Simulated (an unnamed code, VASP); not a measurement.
## TaN in VASP and in the unnamed code

Contents of INCAR:

```
SYSTEM = TaN
ALGO = Fast ; DIPOL = 0.5 0.5 0.360
EDIFF = 1E-7 ; ENCUT = 520
GGA = PE ; IDIPOL = 3
ISIF = 2 ; ISMEAR = 1
LASPH = .TRUE. ; LCHARG = .FALSE.
LDIPOL = .TRUE. ; LREAL = .FALSE.
LWAVE = .FALSE. ; NBANDS = 42
NELM = 100 ; PREC = Accurate
SIGMA = 0.1
```

The input KPOINTS:

```
k-points
0
G
  12 12 1
  0 0 0
```

File POSCAR:

```
TaN
1.0
    3.1228099925      0.0000000000      0.0000000000
    0.0000000000      3.1228099925      0.0000000000
    0.0000000000      0.0000000000     26.1625721684
Ta N
4 4
Direct
    0.0000000000      0.0000000000      0.2293352489
    0.5000000000      0.5000000000      0.3106416946
    1.0000000000      1.0000000000      0.4024699756
    0.5000000000      0.5000000000      0.4823079753
    0.5000000000      0.5000000000      0.2293352489
    0.0000000000      1.0000000000      0.3163238186
    0.5000000000      0.5000000000      0.3961976277
    0.0000000000      1.0000000000      0.5120861313
```

Input for the unnamed code:

```yaml
crystal:
  lattice:
    - [3.1228099925, 0.0, 0.0]
    - [0.0, 3.1228099925, 0.0]
    - [0.0, 0.0, 26.1625721684]
  atoms:
    - { symbol: Ta, position: [0.0, 0.0, 0.2293352489] }
    - { symbol: "N", position: [0.5, 0.5, 0.2293352489] }
    - { symbol: Ta, position: [0.5, 0.5, 0.3106416946] }
    - { symbol: "N", position: [0.0, 1.0, 0.3163238186] }
    - { symbol: Ta, position: [1.0, 1.0, 0.4024699756] }
    - { symbol: "N", position: [0.5, 0.5, 0.3961976277] }
    - { symbol: Ta, position: [0.5, 0.5, 0.4823079753] }
    - { symbol: "N", position: [0.0, 1.0, 0.5120861313] }
basis:
  ecutwfc: 420
kpoints:
  mp_grid: { grid: [12, 12, 1] }
hamiltonian:
  xc: pbe
  pseudopotentials: { kind: paw, paw: { folder: soft_1 } }
scf:
  occupations: { method: methfessel_paxton, width: 0.1 }
  n_extra_bands: 8
  max_iter: 160
output:
  forces: true
  eigenvalues: true
  write_density: true
  write_potential: true
  elf: true
  volumetric_format: npy
efield:
  axis: 3
  dipole_correction: true
```

Alike in both runs: task single point; functional PBE; k mesh 12 × 12 × 1; occupations methfessel-paxton of order 1, width 0.1 eV; no spin polarisation.

|  | VASP | unnamed code |
| --- | --- | --- |
| version | VASP 6.6.1 | unnamed code |
| potentials or method | VASP PAW PBE potentials, release 64 (Ta_pv, N) | scalar-relativistic, plane waves, PAW |
| plane-wave cutoff (eV) | 520 | 420 |
| valence electrons in the cell | 64 | 72 |

```tsv
	VASP	unnamed code	unnamed code less VASP
gap on the k mesh at the Fermi level (eV)	none	none	-
rms of the force components (eV/Å)	0.820	0.822	+0.0018
```

A gap of «none» marks a metal or a gap that the smearing closes. With one functional, cell and mesh, what is left measures potentials, basis and numerics. The two sets of potentials don't hold the same shells in valence. The unnamed code warned: «xc_potential_rough_in_thin_density».

The runs have no spin-orbit coupling, so splittings on Ta are missing.

Time and hardware:

- unnamed code: 13 s of wall time on 4 threads of an Intel Xeon Platinum 8259CL (Skylake/Cascade Lake), started by `dft run input.yaml --threads 4 --pin off --max-ram 10240MiB --backend cpu --events-out ev --progress --plain --runs-dir out`.

Each time is that of a single run on a host shared with other jobs, which can slow it. A run may also have computed things that aren't shown. The unnamed code was a development build.
